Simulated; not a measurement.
Computed with an electronic-structure code, DFT PBE, scalar-relativistic, plane waves, PAW. Several structures of Cd3Te were relaxed, and the powder pattern of one of them was computed from 10° to 70° in 2θ (λ = 1.5406 Å; lines under 1 % are left out).

Cu Kα1 powder pattern (kinematic, no thermal factors).
| 2θ (°) | relative intensity |
| --- | --- |
| 29.02 | 100 |
| 41.51 | 75 |
| 51.45 | 26 |
| 60.16 | 12 |
| 68.16 | 33 |

Question: Which structure gives it?
A.

```
Cd Te
1.0
    -3.07395    3.07395    3.07395
     3.07395   -3.07395    3.07395
     3.07395    3.07395   -3.07395
Cd Te
3 1
Direct
  0.00000 0.50000 0.50000
  0.50000 0.00000 0.50000
  0.50000 0.50000 0.00000
  0.00000 0.00000 0.00000
```

B.

```
Cd Te
1.0
     2.12820   -2.71137    0.00000
     2.12820    2.71137    0.00000
     0.00000    0.00000    9.03221
Cd Te
3 1
Direct
  0.50000 0.50000 0.73518
  0.00000 0.00000 0.50000
  0.50000 0.50000 0.26482
  0.00000 0.00000 0.00000
```

C.

```
Cd Te
1.0
     3.60747    2.08277    4.93975
    -3.60747    2.08277    4.93975
     0.00000   -4.16554    4.93975
Cd Te
6 2
Direct
  0.98896 0.51104 0.75000
  0.75000 0.98896 0.51104
  0.51104 0.75000 0.98896
  0.01104 0.48896 0.25000
  0.25000 0.01104 0.48896
  0.48896 0.25000 0.01104
  0.50000 0.50000 0.50000
  0.00000 0.00000 0.00000
```

D.

```
Cd Te
1.0
     6.23030    0.00000    0.00000
     0.00000    6.23030    0.00000
     0.00000    0.00000    6.23030
Cd Te
3 1
Direct
  0.00000 0.50000 0.00000
  0.50000 0.00000 0.00000
  0.00000 0.00000 0.50000
  0.00000 0.00000 0.00000
```

Answer: A. Its strongest line, at 2θ = 29.02°, has d = λ/(2 sin θ) = 3.074 Å and is the (2 0 0) reflection of the conventional Im-3m cell with a = 6.148 Å. The others have their strongest lines at 33.3° (B); 30.7° (C); 14.2° (D).

The cells needn't be stable.
